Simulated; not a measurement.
## Two states of Ru2Se2O

```
CELL_PARAMETERS angstrom
3.68769 -0.00486 -0.01510
-0.00486 3.60777 -0.02127
-0.02701 -0.03804 6.51452
ATOMIC_POSITIONS crystal
O 0.58146 0.53641 0.02550
Se 0.93136 0.48010 0.59784
Se 0.53039 0.02008 0.34438
Ru 0.99044 0.42821 0.21179
Ru 0.49611 0.98714 0.78220
```

Method: PBEsol, with U_eff = 2.94 eV on Ru d, V = 1.08 eV between Ru d and Se p within 2.898 Å (all-electron-ortho-atomic projectors); PAW, plane waves to 420 eV, 5×5×3 (shifted by 0, 0, 0.5 steps) mesh, fermi-dirac occupations (width 0.1 eV), atoms fixed.

State A: Ru4 up, Ru5 up (collinear spin). State B: Ru4 up, Ru5 down (collinear spin).

Problem. Which state is lower, and how do they differ?

Solution. State B is lower by 12.6 meV an atom at zero smearing; in free energy at this smearing B lies -11.7 meV an atom from A.

```tsv
state	free energy (meV/atom)	largest moment in a small sphere (μB)	net moment (μB/cell)	gap on mesh (eV)	pressure (GPa)	largest force (eV/Å)
A	11.7	1.50	2.29	metal	-10.6	1.99
B	0.0	2.08	1.95	metal	-8.5	1.89
```

Origin: a cell with a point defect, so it need not be a known compound. Caveats: the k mesh is coarse if the cell is a metal; atoms or cell far from equilibrium.

Run times: of two timed runs behind this (inputs of 5 atoms), the shorter took 1.7 min of wall time and the longer 2.4 min, on one thread (processor not recorded). The program was a development build.
